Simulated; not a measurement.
## BeH2 (P1) at 2 levels of theory

One geometry, relaxed with PBE; plane waves with PAW potentials, scalar-relativistic. No spin polarisation. Gaps are the least over mesh and band path; pressure is positive in compression.

```yaml
crystal:
  lattice:
    - [4.45903, -0.03229, 0.01454]
    - [-0.74712, 4.71022, 0.01746]
    - [0.00641, -2.00074, 5.20066]
  atoms:
    - { symbol: Be, position: [0.68767, 0.78429, 0.74880] }
    - { symbol: Be, position: [0.94395, 0.29993, 0.78725] }
    - { symbol: Be, position: [0.84107, 0.89438, 0.36534] }
    - { symbol: Be, position: [0.31495, 0.71898, 0.03739] }
    - { symbol: H, position: [0.77116, 0.54600, 0.83119] }
    - { symbol: H, position: [0.81884, 0.08911, 0.90457] }
    - { symbol: H, position: [0.74519, 0.67029, 0.47936] }
    - { symbol: H, position: [0.36760, 0.79599, 0.80528] }
    - { symbol: H, position: [0.97188, 0.20088, 0.51761] }
    - { symbol: H, position: [0.22996, 0.39360, 0.93999] }
    - { symbol: H, position: [0.57651, 0.87853, 0.21446] }
    - { symbol: H, position: [0.08818, 0.85275, 0.20093] }
```

```json
{"level": "PBE", "cutoff (eV)": "420", "k mesh": "6×6×6", "gap (eV)": "4.50", "pressure (GPa)": "0.0"}
```

What comes out on the same cell with PBEsol?

| level | cutoff (eV) | k mesh | gap (eV) | pressure (GPa) |
| --- | --- | --- | --- | --- |
| PBEsol | 420 | 6×6×6 | 4.27 | -0.5 |

The cell was found from a structure generator's guess, not taken from experiment.

Wall times with 12 atoms in the input, where recorded: PBE cell relaxation, 48 s; PBE single point, 3 min; PBEsol single point, 3.2 min. They ran on one thread of Arm Neoverse V1. Launch command: `dft run input.yaml --threads 1 --pin off --max-ram 2560MiB --backend cpu --events-out ev --progress --plain --runs-dir out`. Each time covers all that its run computed. The hosts were shared, so the times are rough. The program was a development build.
